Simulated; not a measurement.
**Structure optimisation: palladium, dhcp**

Method: DFT, revPBE, plane waves (420 eV) with PAW, scalar-relativistic. The PAW files were generated under PBE, with cores re-solved for the functional.

k-point mesh 13×13×4, Fermi-Dirac smearing 0.05 eV, starting moments 0.50 ×4 μB. Cell and atoms relax.

Starting structure:

```
Pd
1.0
     2.75050    0.00000    0.00000
    -1.37525    2.38200    0.00000
     0.00000    0.00000    8.98313
Pd
4
Cartesian
  0.0000 0.0000 0.0000
  0.0000 0.0000 4.4916
  0.0000 1.5880 2.2458
  1.3753 0.7940 6.7374
```

**Question.** What cell does the relaxation end in?

**Answer.** P6_3/mmc with a = 2.798 Å, c = 9.253 Å (c/a = 3.308); 15.68 Å³ per atom against 14.71 at the start (6.6 %).

**Question.** How much energy does the relaxation gain?

**Answer.** 32.8 meV per atom.

**Question.** Which magnetic state does it end in?

**Answer.** non-magnetic.

Time and hardware: the revPBE relaxation behind this (4 atoms in its input) took 28 s (wall time) on 2 threads of AMD EPYC 9R45 (Zen 5). The host was shared with other jobs. The program was a development build.
